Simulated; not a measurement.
A free-standing Janus 1T monolayer of ZrSSe at its r2SCAN geometry, run at 3 levels of theory. Non-magnetic throughout. Whether this structure exists isn't addressed.

The PBE+SOC input:
```yaml
crystal:
  lattice:
    - [3.7508151916, 0.0, 0.0]
    - [-1.8754075958, 3.2483012408, 0.0]
    - [0.0, 0.0, 30.625493404]
  atoms:
    - { symbol: Zr, position: [0.0, 0.0, 0.2964279375] }
    - { symbol: S, position: [0.3333333333, 0.6666666667, 0.3414488378] }
    - { symbol: Se, position: [0.6666666667, 0.3333333333, 0.2437416739] }
  periodic: [true, true, false]
kpoints:
  mp_grid: { grid: [12, 12, 1] }
  band_path:
    path:
      - [0.0, 0.0, 0.0]
      - [0.5, 0.0, 0.0]
      - [0.3333333333, 0.3333333333, 0.0]
      - [0.0, 0.5, 0.0]
    npoints: 1
hamiltonian:
  xc: pbe
scf:
  occupations: { method: fermi_dirac, width: 0.02 }
  n_extra_bands: 8
magnetization:
  noncollinear: true
  spin_orbit: true
output:
  forces: true
  stress: true
  eigenvalues: true
```

Main results, then, where recorded, the levels near the gap in eV from the Fermi energy (columns number the bands from 0), one row a point of the path (Γ, M, K, M):
```
Crystal: 3 atoms, lattice volume = 373.134 Å³
Symmetry: 6 space group operations + 6 with time reversal
Magnetic group: BNS 156.50 (UNI 1280)
```
```
Basis set: ecut = 420 eV, 7327 PW (Γ)
Bands: 42, of which v1, the nominal top of the filled ones, is band 34 counted from 1 (33 counted from 0)
k-points: 19 of 144 (time reversal used)
Free energy (F): -10560.383749 eV
Fermi energy:    -5.464975 eV
--- Forces (eV/Å), atoms counted from 1 ---
  atom   1  Zr      0.00000      0.00000      0.12892
  atom   2  S       0.00000      0.00000      0.06976
  atom   3  Se      0.00000      0.00000    -0.19865
--- 2D stress c σ (N/m, compression-positive) ---
        0.081617       0.000000       0.000000
        0.000000       0.081617       0.000000
        0.000000       0.000000       0.000000
  P = ½ c Tr σ = 0.0816 N/m
```
```tsv
band_28	band_29	band_30	band_31	band_32	band_33	band_34	band_35	band_36	band_37	band_38	band_39
-1.514	-1.514	-0.551	-0.551	-0.339	-0.339	0.838	0.838	0.843	0.843	1.701	1.701
-2.894	-2.894	-1.860	-1.860	-1.442	-1.442	0.365	0.365	2.383	2.383	2.664	2.664
-2.565	-2.531	-2.429	-2.350	-2.277	-2.234	1.518	1.525	2.061	2.134	2.337	2.424
-2.894	-2.894	-1.860	-1.860	-1.442	-1.442	0.365	0.365	2.383	2.383	2.664	2.664
```

PBE+SOC gives an indirect gap of 0.70 eV, from Γ to M; the least direct gap is 1.18 eV at Γ.

Question: In the first input these blocks are replaced (the band path and keys that only write files left aside):
```yaml
hamiltonian:
  xc: r2scan
scf:
  occupations: { method: fixed }
  n_extra_bands: 4
```
(magnetization left out)
What comes out?

Answer:
```
Basis set: ecut = 500 eV, 9435 PW (Γ)
Bands: 21, of which v1, the nominal top of the filled ones, is band 17 counted from 1 (16 counted from 0)
k-points: 19 of 144 (time reversal used)
Free energy (F): -10583.975849 eV
Fermi energy:    -6.246320 eV
--- Forces (eV/Å), atoms counted from 1 ---
  atom   1  Zr      0.00000      0.00000    -0.00456
  atom   2  S       0.00000      0.00000      0.00229
  atom   3  Se      0.00000      0.00000      0.00228
--- 2D stress c σ (N/m, compression-positive) ---
        0.000151       0.000000       0.000000
        0.000000       0.000151       0.000000
        0.000000       0.000000       0.000000
  P = ½ c Tr σ = 0.0002 N/m
```
```tsv
band_14	band_15	band_16	band_17	band_18	band_19
-1.042	0.000	0.000	1.603	1.603	2.537
-2.485	-1.409	-1.053	1.129	3.199	3.500
-2.160	-1.951	-1.867	2.331	2.897	3.197
-2.485	-1.409	-1.053	1.129	3.199	3.500
```
With r2SCAN the valence top lies at Γ and the conduction bottom at M, 1.13 eV higher; the smallest vertical gap, at Γ, is 1.60 eV. The mean stress is close to zero (0.00 N/m).

HSE06. Against the first input these blocks differ (the band path and keys that only write files left aside):
```yaml
kpoints:
  mp_grid: { grid: [6, 6, 1] }
hamiltonian:
  xc: hse06
scf:
  occupations: { method: fixed }
  n_extra_bands: 4
```
(magnetization left out)

```
Basis set: ecut = 420 eV, 7327 PW (Γ)
Bands: 21, of which v1, the nominal top of the filled ones, is band 17 counted from 1 (16 counted from 0)
k-points: 7 of 36 (time reversal used)
Exchange kernel: α = 0.2500, screened, ω = 0.2079 Å⁻¹, Wigner–Seitz truncation, v(0) = 1046.5579 eV·Å³, q-mesh 6×6×1
hybrid outer 1: dexx = +1.460e-2 eV, tail = 6.97e-5 eV
hybrid outer 2: dexx = +8.643e-7 eV, tail = 1.94e-8 eV, Δε = 3.83e-3 eV, ΔF = 1.63e-2 eV/Å
hybrid outer 3: dexx = +4.250e-10 eV, tail = 2.60e-10 eV, Δε = 6.81e-5 eV, ΔF = 7.05e-5 eV/Å
Free energy (F): -10563.977771 eV
Fermi energy:    -6.484622 eV
--- Forces (eV/Å), atoms counted from 1 ---
  atom   1  Zr      0.00000      0.00000    -0.01625
  atom   2  S       0.00000      0.00000    -0.08549
  atom   3  Se      0.00000      0.00000      0.10168
--- 2D stress c σ (N/m, compression-positive) ---
       -0.520235       0.000000       0.000000
        0.000000      -0.520235       0.000000
        0.000000       0.000000       0.000000
  P = ½ c Tr σ = -0.5202 N/m
```
```tsv
band_14	band_15	band_16	band_17	band_18	band_19
-1.134	0.000	0.000	2.090	2.090	3.051
-2.706	-1.560	-1.167	1.530	3.833	4.131
-2.363	-2.126	-2.097	2.866	3.467	3.799
-2.706	-1.560	-1.167	1.530	3.833	4.131
```

The HSE06 gap is indirect, 1.53 eV (Γ to M), below the direct gap of 2.09 eV at Γ. With the atoms held, the mean in-plane stress is -0.5 N/m (compression positive). (The program warns that its thresholds are loose for a hybrid's stress.)

Small level splittings and stresses of the hybrids carry the error of their coarser meshes.

Totals of different functionals, or with and without spin-orbit coupling, can't be compared.

Only the levels marked +SOC include spin-orbit coupling.

The meshes of the hybrids are coarse, so their gaps aren't converged to the digits shown.

For some runs the program warns that the potential is rough where the density is thin, which bears on empty states near the vacuum.

Cost: 6 timed runs behind this (inputs of 3 atoms) took 8.6 to 48 s of wall time each (median 12 s), on 2 threads of AMD EPYC 7R13 (Zen 3), plus one NVIDIA H100 GPU for 4 of the runs. Among them: PBE band structure, 8.6 s on 2 threads; r2SCAN relaxation, 11 s on one NVIDIA H100 GPU, with 2 threads; PBE relaxation, 13 s on one NVIDIA H100 GPU, with 2 threads; r2SCAN single point, 18 s on 2 threads; HSE06 single point, 48 s on one NVIDIA H100 GPU, with 2 threads. This isn't a like-for-like benchmark. The hosts were shared, so the times are rough. The program was a development build.
